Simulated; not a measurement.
## PtSb (zincblende structure)

Computed with an electronic-structure code (plane waves, PAW, 500 eV cutoff): r²SCAN, scalar-relativistic, no spin polarisation, Γ-centred 10×10×10 mesh, 0.05 eV Gaussian smearing. The datasets are the program's generated set soft_2.

```xyz
2
Lattice="0.0000 2.9745 2.9745 2.9745 0.0000 2.9745 2.9745 2.9745 0.0000" Properties=species:S:1:pos:R:3 pbc="T T T"
Pt    0.0000    0.0000    0.0000
Sb    1.4872    1.4872    1.4872
```

This is a trial structure; measured cells of the compound in the Crystallography Open Database are in space group P63/mmc.

The cell is relaxed to zero pressure at this level.

The cell has space group F-43m (read at 0.01 Å). In it the stress is 0.01, 0.01, 0.01, 0.00, 0.00, 0.00 GPa and the largest force component 0.000 eV/Å. Each change below starts from this cell, without further relaxation. Stress is in GPa, positive in compression, in the order xx, yy, zz, yz, xz, xy; energies are counted from the cell above and are free energies with the smearing's entropy, which match forces and stress in a metal.

Q: What happens when atom 1 (Pt) is moved by 0.02 Å along x?

A: The energy changes by 2.0 meV per cell, and the force on it along the shift is -0.204 eV/Å (−F/u = 10.18 eV/Å²). Stress: 0.02, 0.05, 0.05, 0.85, 0.00, 0.00.
```
atom  Fx (eV/Å)     Fy     Fz
 Pt1     -0.204  0.000  0.000
 Sb2      0.204  0.000  0.000
```
In a harmonic crystal the energy would rise by −½F·u = ½ × 10.18 × 0.02² eV = 2.0 meV, which matches.

Q: A single strain component, atoms carried along, gave the stress -1.78, -1.98, -1.78, 0.00, 0.00, 0.00. Which component, and about how large?

A: An engineering strain of 2 % in yy; the energy changes by 6.6 meV per cell.

Q: All atoms and the cell are disturbed at random:
```
CELL_PARAMETERS angstrom
-0.00636 2.97711 2.99262
2.96972 0.02239 2.96388
2.97305 2.95169 0.01906
ATOMIC_POSITIONS crystal
Pt 0.99876 0.99661 0.02294
Sb 0.25124 0.25339 0.22706
```
Give the energy change, the stress and the forces.

A: 133.0 meV per cell; stress 1.99, 1.79, 2.89, 4.09, 5.80, -0.14 GPa.
```
atom  Fx (eV/Å)      Fy      Fz
 Pt1     -0.909  -1.304  -0.159
 Sb2      0.909   1.304   0.159
```

Spin–orbit coupling, which matters for such heavy elements, is left out. The cell is a metal with an odd number of electrons, and spin polarisation wasn't tried.

Timing: 4 timed runs behind this (r2SCAN single point; inputs of 2 atoms) took 9.5 to 51 s of wall time each, on 2 threads of Arm Neoverse V2. Launch command: `dft run input.yaml --threads 2 --pin off --max-ram 2662MiB --backend cpu --events-out ev --progress --plain --runs-dir out`. The hosts were shared, so the times are rough. The program was a development build.
